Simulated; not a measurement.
# Transmission past a defect: Pd wire along [110], 2 atoms a period, Li placed on top of one Pd, part 2 of 4

What does the defect do to the conductance?

DFT PBE, plane waves, PAW; relaxation of a wire's period (the session's first sound run).

So far. Step 2 (The relaxed wire): The cell's length comes to 2.549 Å with an absolute moment of 0.47 μB a cell.

**3. Bands of the perfect wire**

This step: DFT PBE, plane waves, PAW; channels and complex bands of a perfect wire.

At the relaxed period the Bloch states of the perfect wire are found at each energy: those that move forward count the open channels, and those that decay describe how a disturbance dies away inside the wire itself. An energy step of 0.05 eV is too coarse for the program's thermal average, and saves time.

Contents of input.yaml:

```yaml
crystal:
  lattice:
    - [8.77, 0.0, 0.0]
    - [0.0, 8.193, 0.0]
    - [0.0, 0.0, 2.5487263309]
  atoms:
    - { symbol: Pd, position: [0.392906924, 0.41831011, 0.0], spin: 0.21 }
    - { symbol: Pd, position: [0.607093076, 0.581689934, 0.5], spin: 0.21 }
magnetization:
  spin_polarized: true
kpoints:
  mp_grid: { grid: [1, 1, 32] }
scf:
  occupations: { method: fermi_dirac, width: 0.05 }
hamiltonian:
  xc: pbe
output:
  transmission:
    e_range: [-1.5, 1.5]
    de: 0.05
    kmesh: [1, 1]
    reduced_basis: true
    leads: [[0, 0]]
basis:
  ecutwfc: "340 eV"
```

Run with:

```console
$ dft run input.yaml --threads 8 --pin off --max-ram 16384MiB --backend cpu --events-out ev --progress --plain --runs-dir out
```

Numbers of over 12 decimals in the logs are rounded to 6 here.

The program printed:

```text
Warning: basis.ecutwfc = 340 eV is below the records' recommended 420 eV, and the density's cutoff is lower with it unless basis.ecutrho_ratio is high enough to keep the records' density cutoff: compare with a run at a higher cutoff
[...]
Crystal: 2 atoms, lattice volume = 183.133 Å³
Basis set: ecut = 340 eV, 2597 PW (Γ)
Bands: 23, of which v1, the nominal top of the filled ones, is band 18 counted from 1 (17 counted from 0)
Symmetry: 4 space group operations
[...]
k-points: 17 of 32
[...]
Starting moments: Σ|m| = 0.42 μB on 2 of 2 sites
[...]
SCF iter   1: F=—  HF=-13944.020818 eV  |F-HF|=—  |Δ(HF+E_count)|=         —  Δρ=3.39e-2 (↑3.39e-2 ↓3.17e-2)  dr2=9.34e0  dr2_m=1.17e-2  M=0.331 μB ∫|m|=0.334 μB  β_m=0.30  ethr=3.10e-3  ⟨swp⟩=5.9  Hψ=3423  notcnv=0
[...]
SCF iter   2: F=—  HF=-13942.737343 eV  |F-HF|=—  |Δ(HF+E_count)|=    1.28e0  Δρ=1.81e-2 (↑1.81e-2 ↓1.72e-2)  dr2=2.75e0  dr2_m=6.89e-3  M=0.315 μB ∫|m|=0.317 μB  β_m=0.30  ethr=3.10e-3  ⟨swp⟩=2.1  Hψ=1547  notcnv=0  defer=8
spin-set hold released at iteration 2 (site moments show no strong build): the magnetisation degrees of freedom join the quasi-Newton model from the next iteration; the mixer history was kept
SCF iter   3: F=—  HF=-13942.216080 eV  |F-HF|=—  |Δ(HF+E_count)|=   5.21e-1  Δρ=7.24e-3 (↑6.27e-3 ↓7.24e-3)  dr2=3.81e-1  dr2_m=4.24e-3  M=0.304 μB ∫|m|=0.308 μB  β_m=0.30  ethr=3.10e-3  ⟨swp⟩=2.0  Hψ=1277  notcnv=0  defer=8
[...]
SCF iter  19: F=-13942.244174 eV  HF=-13942.244174 eV  |F-HF|=3.64e-12  |Δ(HF+E_count)|=  4.15e-10  Δρ=1.99e-7 (↑1.99e-7 ↓1.03e-7)  dr2=6.52e-11  dr2_m=1.32e-11  M=0.348 μB ∫|m|=0.349 μB  ethr=6.32e-12  ⟨swp⟩=2.4  Hψ=1698  notcnv=0
SCF 1 converged in 19 iterations: F = -13942.244174 eV  dr2 = 6.52e-11
[...]
transmission: 6 of 36 steps passed
transmission: 9 of 36 steps passed
[...]
transmission: 36 of 36 steps passed
SCF converged after 19 iterations
Magnetization: 0.3480 μB (18.1740 up, 17.8260 down)
Absolute magnetization: 0.3492 μB (∫|ρ↑−ρ↓|, with the PAW one-centre terms)
[...]
Per-site moments (μB) at R_I (Å): [(0.152152, 1.051350), (0.152152, 1.051350)]
Free energy (F): -13942.244174 eV
[...]
Internal energy: -13942.202713 eV  (E = F + TS)
E sigma→0 (E₀):  -13942.223443 eV
Entropy (-TS):   -0.041461 eV (-20.730 meV/atom)
Fermi energy:    -1.085674 eV
[...]
--- Band table (eV; the first three rows and the last of 34) ---
  k-point 0 ↑: bands = [... 14 lower, -1.9273, -1.7917, -1.2330, -0.9872, -0.6841, -0.3075, 1.7417, 1.9171, ... 1 higher]
  k-point 1 ↑: bands = [... 14 lower, -1.8996, -1.8007, -1.2525, -1.0322, -0.7344, -0.2693, 1.7932, 1.9755, ... 1 higher]
  k-point 2 ↑: bands = [... 14 lower, -1.8538, -1.8316, -1.3044, -1.1573, -0.8693, -0.1616, 1.9388, 2.1372, ... 1 higher]
  k-point 16 ↓: bands = [... 14 lower, -1.5591, -1.5591, -0.9324, -0.9324, 3.5766, 3.5766, 6.6869, 6.6869, ... 1 higher]
--- Transmission ---
  basis      : 515 plane waves across, 3 finite elements along
  points     : 1, standing for a mesh of 1 x 1
  energies   : 61 from -1.500000 to 1.500000 eV about the Fermi level, 0.050000 eV apart; the leads are filled to 0.000000 eV, and channels, transmission and decay are at 0.000000 eV
  crystal 0  : Pd2, at the sites [0, 0], period 2.5487 Å: whole cells are its period
    offset         : up to 0.0000 Å between an atom of the period and one for which it stands
    channels       : 5.000000e0 up, 5.000000e0 down
    conductance    : none, the energies end too early or step too widely for 300 K: set another output.transmission.e_range or a lower de, or, where they end at an eighth of basis.ecutwfc, a higher one
```

The job ended after 16 s (8 threads of Arm Neoverse V2, shared host; peak memory 0.68 GiB; 77 s of CPU time).

Numbers from this step:

```
energy at zero smearing                                   : -13942.2234 eV
total moment                                              : 0.3480 μB
absolute moment                                           : 0.3492 μB
channels at the energy nearest the Fermi level, spin up   : 5
channels at the energy nearest the Fermi level, spin down : 5
band gap                                                  : 0 eV
```

Table of open channels of the lead by energy, zero at the Fermi level:

```
energy (eV)  spin up  spin down
      -1.50        4          4
      -1.35        4          4
      -1.20        7          5
      -1.05        7          7
      -0.95        6          6
      -0.80        7          6
      -0.65        4          7
      -0.50        6          6
      -0.35        6          6
      -0.20        6          6
      -0.05        5          6
       0.00        5          5
       0.05        3          5
       0.20        2          3
       0.35        2          2
       0.50        1          2
       0.65        1          1
       0.80        2          1
       0.95        2          2
       1.05        2          2
       1.20        2          2
       1.35        2          2
       1.50        2          2
```

Spin up; the slowest values at each energy, most degenerate partners merged, listed up to 1.5 1/Å. The Im kz of the slowest decaying states by energy, zero at the Fermi level:

```
energy (eV)  decay 1 (Å⁻¹)  decay 2 (Å⁻¹)  decay 3 (Å⁻¹)  decay 4 (Å⁻¹)
      -1.50          0.200          0.337          0.353          0.813
      -1.40          0.174          0.249          0.339          0.775
      -1.25         0.0869          0.307          0.709          0.948
      -1.15          0.279          0.658          0.907           1.15
      -1.00         0.0571          0.223          0.563          0.834
      -0.90         0.0728          0.177          0.482          0.771
      -0.80          0.127          0.390          0.691           1.11
      -0.65        0.00135          0.106          0.250          0.299
      -0.55         0.0729          0.286          0.347           1.08
      -0.40          0.218          0.262          0.283           1.06
      -0.30          0.283          0.365          0.450           1.05
      -0.20          0.282          0.457          0.550           1.04
      -0.05          0.162          0.276          0.555          0.651
       0.00          0.194          0.273          0.582          0.677
       0.05         0.0874          0.219          0.269          0.606
       0.20          0.113          0.198          0.253          0.276
       0.30          0.154          0.238          0.244          0.305
       0.40        0.00991          0.184          0.218          0.281
       0.55          0.126          0.176          0.217          0.327
       0.65          0.135          0.158          0.233          0.354
       0.80          0.191          0.253          0.389          0.399
       0.90          0.208          0.263          0.410          0.412
       1.00          0.221          0.271          0.424          0.430
       1.15          0.236          0.279          0.439          0.457
       1.25          0.243          0.283          0.448          0.474
       1.40          0.251          0.285          0.460          0.497
       1.50          0.254          0.285          0.467          0.512
```

Spin down; the slowest values at each energy, most degenerate partners merged, listed up to 1.5 1/Å. Im kz of the slowest decaying states against energy, zero at the Fermi level:

| energy (eV) | decay 1 (Å⁻¹) | decay 2 (Å⁻¹) | decay 3 (Å⁻¹) | decay 4 (Å⁻¹) |
| --- | --- | --- | --- | --- |
| -1.400 | 0.203 | 0.321 | 0.350 | 0.807 |
| -1.200 | 0.131 | 0.315 | 0.726 | 0.958 |
| -1.000 | 0.256 | 0.620 | 0.874 | 1.14 |
| -0.800 | 0.0684 | 0.174 | 0.471 | 0.757 |
| -0.600 | 0.120 | 0.135 | 0.309 | 0.535 |
| -0.400 | 0.0301 | 0.281 | 0.333 | 1.07 |
| -0.200 | 0.280 | 0.373 | 0.461 | 1.04 |
| 0.000 | 0.0358 | 0.274 | 0.529 | 0.626 |
| 0.200 | 0.0835 | 0.217 | 0.258 | 0.631 |
| 0.400 | 0.135 | 0.220 | 0.229 | 0.288 |
| 0.600 | 0.103 | 0.180 | 0.193 | 0.295 |
| 0.800 | 0.0782 | 0.168 | 0.229 | 0.352 |
| 1.000 | 0.205 | 0.253 | 0.397 | 0.402 |
| 1.200 | 0.228 | 0.267 | 0.425 | 0.437 |
| 1.400 | 0.242 | 0.274 | 0.444 | 0.471 |

At the computed energy nearest the Fermi level there are 5 spin-up and 5 spin-down channels.

(Part 2 of 4 ends here.)

[Logs are printed without paths, hosts, clocks, repeated set-up lines and the standing remarks that a program may print on its own settings, such as how far it seeks lower states.]

[Hosts, paths, dates, database ids (printed as entryN), source tags and the programs' standing remarks are cut or masked in the printed files.]
